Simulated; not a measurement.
Structure: CdTiO₃ (cubic perovskite), at its r2SCAN minimum. Space group Pm-3m (No. 221), cubic; conventional cell a = 3.844 Å, 11.36 Å³ an atom. Around Cd lie 12 O at 2.72 Å; around Ti lie 6 O at 1.92 Å; around O lie 2 Ti at 1.92 Å and 4 Cd at 2.72 Å.

```yaml
crystal:
  lattice:
    - [3.84368, 0.00000, 0.00000]
    - [0.00000, 3.84368, 0.00000]
    - [0.00000, 0.00000, 3.84368]
  atoms:
    - { symbol: Cd, position: [0.00000, 0.00000, 0.00000] }
    - { symbol: Ti, position: [0.50000, 0.50000, 0.50000] }
    - { symbol: O, position: [0.50000, 0.50000, 0.00000] }
    - { symbol: O, position: [0.50000, 0.00000, 0.50000] }
    - { symbol: O, position: [0.00000, 0.50000, 0.50000] }
```

3 runs of a plane-wave code on this cell differ in the functional (and in the settings that go with it). Levels are in eV from each run's valence top; v1 is the last filled band, c1 the first empty one.

Run A, mean stress +5.6 GPa (compression positive):
```
point     v2     v1    c1    c2
    Γ  -0.64  -0.64  0.07  2.07
    X  -0.65  -0.65  2.06  3.88
    M  -1.80   0.00  3.35  3.92
    R  -0.08  -0.08  1.24  4.46
```

Run B, mean stress -1.4 GPa (compression positive):
```
point     v2     v1    c1    c2
    Γ  -0.73  -0.73  1.50  3.52
    X  -0.73  -0.73  3.51  5.51
    M  -2.12   0.00  5.08  5.57
    R  -0.08  -0.08  2.81  6.23
```

Run C, mean stress 0.0 GPa (compression positive):
```
point     v2     v1    c1    c2
    Γ  -0.67  -0.67  0.64  2.44
    X  -0.68  -0.68  2.43  4.27
    M  -1.87   0.00  3.88  4.29
    R  -0.08  -0.08  1.86  4.85
```

Problem. Match the runs to PBE, r2SCAN, HSE06.

Solution. A is PBE, B is HSE06, C is r2SCAN. In order of the gap: PBE 0.07, r2SCAN 0.64, HSE06 1.50 eV. The stress vanishes for r2SCAN, which relaxed the cell.

These are computed values for a spin-unpolarised cell that may be hypothetical; none is a measurement.

The runs are scalar-relativistic, without spin-orbit coupling.

The stress of a hybrid is loosely converged in these runs.

Gaps or overlaps of about a tenth of an eV are at the limit of these meshes: between the points read a gap can be smaller or closed.

The meshes of the hybrids are coarse, so their gaps aren't converged to the digits shown.

Wall times with 5 atoms in the input: PBE band structure, 1.4 s on 2 threads; r2SCAN single point, 2.6 s on 2 threads; r2SCAN relaxation, 6.2 s on 2 threads; PBE relaxation, 6.3 s on 2 threads; HSE06 single point, 68 s on one NVIDIA H100 GPU, with 2 threads. They ran on 2 threads of AMD EPYC 7R13 (Zen 3), plus one NVIDIA H100 GPU for one of the runs. Each time covers all that its run computed. The hosts were shared, and the program was a development build.
